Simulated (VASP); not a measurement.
# GaN: G0W0 in imaginary time on PBE

GaN, F-43m (no. 216), 2 atoms in the cell. PBE, GW; PAW potentials Ga_d_GW, N_GW (PBE set).

GW scheme: G0W0 low-scaling; Iterations: 1; Orbital cutoff (eV): 500; Response cutoff (eV): 130; Empty bands, in units of the plane waves under the response cutoff: 0.4; Frequency points: 8.

## Input

INCAR.step1:
```
SYSTEM = GaN
  PREC = Accurate
  ENCUT = 500
  ISMEAR = 0
  SIGMA = 0.05
  LASPH = .TRUE.
  LREAL = .FALSE.
  GGA = PE
  ALGO = Normal
  EDIFF = 1E-8
  NELM = 150
  LWAVE = .TRUE.
  LCHARG = .FALSE.
```

INCAR.step2, as INCAR.step1 but for:
```
- ALGO = Normal
- NELM = 150
+ ALGO = Exact
+ NELM = 1
+ ISTART = 1
+ NBANDS = 36
+ LOPTICS = .TRUE.
```

INCAR.step3:
```
SYSTEM = GaN
  PREC = Accurate
  ENCUT = 500
  ISMEAR = 0
  SIGMA = 0.05
  LASPH = .TRUE.
  LREAL = .FALSE.
  GGA = PE
  ALGO = G0W0R
  NBANDS = 36
  NBANDSGW = 13
  ENCUTGW = 130
  NOMEGA = 8
  PRECFOCK = Fast
  ISTART = 1
  LWAVE = .FALSE.
  LCHARG = .FALSE.
  MAXMEM = 1800
  LFOCKSTD = .TRUE.
```

KPOINTS:
```
Automatic mesh
0
Gamma
  4 4 4
  0 0 0
```

POSCAR:
```
GaN
1.0
    0.0000000000      2.2535006075      2.2535006075
    2.2535006075      0.0000000000      2.2535006075
    2.2535006075      2.2535006075      0.0000000000
Ga N
1 1
Direct
    0.0000000000      0.0000000000      0.0000000000
    0.2500000000      0.2500000000      0.2500000000
```

Commands (each step's output is kept before the next begins):
```
cat potpaw_PBE.64/Ga_d_GW/POTCAR potpaw_PBE.64/N_GW/POTCAR > POTCAR
cp INCAR.step1 INCAR
mpirun -np 4 vasp_std > vasp.out
cp INCAR.step2 INCAR
mpirun -np 4 vasp_std > vasp.out
cp INCAR.step3 INCAR
mpirun -np 4 vasp_std > vasp.out
```

## Result

- Quasiparticle gap on the mesh (eV): 2.71
- Gap of the starting point on the mesh (eV): 1.71
- Quasiparticle gap at the zone centre (eV): 2.71
- Starting gap at the zone centre (eV): 1.71
- Correction of the gap between the band edges on the mesh (eV): 1.01
- Shift of the valence top (eV): -0.11
- Shift of the conduction bottom (eV): 0.89
- Z of the valence top at the zone centre: 0.76

Levels near the gap:

| k point | band | start (eV) | quasiparticle (eV) |
|---|---|---|---|
| 0 0 0 | 6 | -8.08 | -11.29 |
| 0 0 0 | 7 | 5.14 | 5.03 |
| 0 0 0 | 8 | 5.14 | 5.03 |
| 0 0 0 | 9 | 5.14 | 5.03 |
| 0 0 0 | 10 | 6.85 | 7.74 |
| 0 0 0 | 11 | 15.40 | 16.17 |
| 0 0 0 | 12 | 15.40 | 16.17 |
| 0 0 0 | 13 | 15.40 | 16.17 |

Limits: the sum over empty states is short: their number is 0.4 times that of the plane waves under the response cutoff.

VASP 6.6.1 took 232 s on 4 cores (AMD EPYC 7R13 (Zen 3)), a shared host.
